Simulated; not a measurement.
**Mn, simple cubic: geometry optimisation**

Theory: DFT, BLYP, plane waves (420 eV) with PAW, scalar-relativistic. The PAW files were generated under PBE, with cores re-solved for the functional.

k-point mesh 13×13×13, Fermi-Dirac smearing 0.1 eV, no spin polarisation. Cell and atoms relax.

Starting structure:

```yaml
crystal:
  lattice:
    - [2.33246, 0.00000, 0.00000]
    - [0.00000, 2.33246, 0.00000]
    - [0.00000, 0.00000, 2.33246]
  atoms:
    - { symbol: Mn, position: [0.00000, 0.00000, 0.00000] }
```

**Question.** What cell does the relaxation end in?

**Answer.** Pm-3m with a = 2.315 Å; 12.40 Å³ per atom against 12.69 at the start (-2.2 %).

**Question.** How much energy does the relaxation gain?

**Answer.** 3.7 meV per atom.

Path of the relaxation (the plane waves are chosen anew near the end, which can shift the energy a little):

```json
{"step": "0", "E − E(final) (meV/atom)": "3.72", "V (Å³/atom)": "12.689", "P (GPa)": "-4.08", "max force (eV/Å)": "0.000"}
{"step": "1", "E − E(final) (meV/atom)": "0.55", "V (Å³/atom)": "12.516", "P (GPa)": "-1.66", "max force (eV/Å)": "0.000"}
{"step": "2", "E − E(final) (meV/atom)": "-0.06", "V (Å³/atom)": "12.400", "P (GPa)": "0.07", "max force (eV/Å)": "0.000"}
{"step": "3", "E − E(final) (meV/atom)": "-0.06", "V (Å³/atom)": "12.404", "P (GPa)": "0.00", "max force (eV/Å)": "0.000"}
{"step": "4", "E − E(final) (meV/atom)": "0.00", "V (Å³/atom)": "12.404", "P (GPa)": "-0.01", "max force (eV/Å)": "0.000"}
```

Spin polarisation is off here; a magnetic state may lie lower.

Timing: the BLYP relaxation behind this took 2.6 s on 2 threads of Intel Xeon Platinum 8259CL (Skylake/Cascade Lake). The host was shared, and the program was a development build.
